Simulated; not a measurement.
Runs of the program on MgSe. Symmetry: Pmmm, No. 47, orthorhombic system. The conventional cell has a = 3.054 Å, b = 3.112 Å, c = 4.877 Å, α = 90.00°, β = 90.00°, γ = 90.00°. Around Mg (site symmetry mmm) lie 4 Se at 2.89 Å and 4 Mg at 3.05 to 3.11 Å. Se (site symmetry mmm) is surrounded by 4 Mg at 2.89 Å and 4 Se at 3.05 to 3.11 Å. The cell was built by a generator and needn't be a form met in nature.

| task | level | cell | smearing | gap on the mesh (eV) | pressure (GPa) | relaxed volume (Å³/atom) |
| --- | --- | --- | --- | --- | --- | --- |
| relaxation of cell and atoms | BLYP+D4 | relaxed | fermi-dirac 0.05 eV | (a) | 0.0 | 29.33 |
| relaxation of cell and atoms | BLYP+D3(BJ) | relaxed | fermi-dirac 0.05 eV | 0.41 | 0.0 | 26.98 |
| single point | PBE | as given | gaussian 0.029 eV | none | -0.2 | - |
| single point | PBE | as given | gaussian 0.03 eV | none | -0.2 | - |

Alike in all rows: potentials or basis built-in PAW; no spin polarisation; k mesh 9 × 9 × 6; cutoff (eV) 420.

**Question.** Estimate the missing entries.

**Answer.** (a) 0.82.

Caveats: the volume moved by over 15 % (some runs); odd divisions of the mesh miss points on the zone boundary, where band edges often lie, so the gap on the mesh can be too wide (some runs); the plane-wave basis is chosen anew once the cell has moved, so the energies of steps on either side of that aren't comparable (some runs); the PAW data sets come from PBE, with cores solved anew for the run's functional, which leaves a small shift of forces and pressure (some runs).

A k mesh can miss the band edges, and the runs leave out spin-orbit coupling on Se.

A gap of «none» marks a metal or a gap under the smearing width.

Wall-clock times with 2 atoms in the input: PBE single point (2 runs), 1.9 to 2.6 s each; BLYP+D3(BJ) cell relaxation, 40 s; BLYP+D4 cell relaxation, 57 s. They ran on 2 threads of Intel Xeon Platinum 8488C (Sapphire Rapids). Launch command: `dft run input.yaml --threads 2 --pin off --max-ram 5632MiB --backend cpu --events-out ev --progress --plain --runs-dir out`. The times give a sense of scale, and aren't a controlled comparison. The hosts were shared, and the program was a development build.
